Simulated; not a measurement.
# Rh: single run

The input file (plane waves):

```yaml
crystal:
  lattice:
    - [-1.504287, 1.504287, 1.504287]
    - [1.504287, -1.504287, 1.504287]
    - [1.504287, 1.504287, -1.504287]
  atoms:
    - { symbol: Rh, position: [0.0, 0.0, 0.0] }
  symmetry: { tolerance: 0.0003 }
kpoints:
  mp_grid: { grid: [8, 8, 8], shift: [0, 0, 0] }
magnetization:
  spin_polarized: false
scf:
  occupations: { method: fermi_dirac }
  NELM: 0.3
  max_iter: 100
hamiltonian:
  pseudopotentials: { kind: paw }
  xc: pbe
basis:
  ecutwfc: 420
output:
  forces: true
  stress: true
  eigenvalues: true
```

Run with:

```bash
dft run input.yaml --threads 1 --pin off --max-ram 2560MiB --backend cpu --events-out ev --progress --plain --runs-dir out
```

Origin of the cell: a known structure type with other elements, at an estimated volume, so it need not be a known compound.

Output:

```
Error: YAML parse error: error: line 15 column 3: unknown field `NELM`, expected one of max_iter, algorithm, n_extra_bands, self_checks, convergence, lower_state_search, omitted_lower_state_checks, lower_solution_reach, mixing, occupations, eigensolver, initial_density, exx
  --> <input>:15:3
   |
13 | scf:
14 |   occupations: { method: fermi_dirac }
15 |   NELM: 0.3
   |   ^ unknown field `NELM`, expected one of max_iter, algorithm, n_extra_bands, self_checks, convergence, lower_state_search, omitted_lower_state_checks, lower_solution_reach, mixing, occupations, eigensolver, initial_density, exx
16 |   max_iter: 100
17 | hamiltonian:
   |
```

**Question.** Why did it fail?

**Answer.** It holds a keyword of another program: `scf.NELM` typed as 0.3. The program refused the input.

The run behind this lasted 0.01 s of wall time on one thread of Arm Neoverse V2. The host was shared, and the program was a development build.
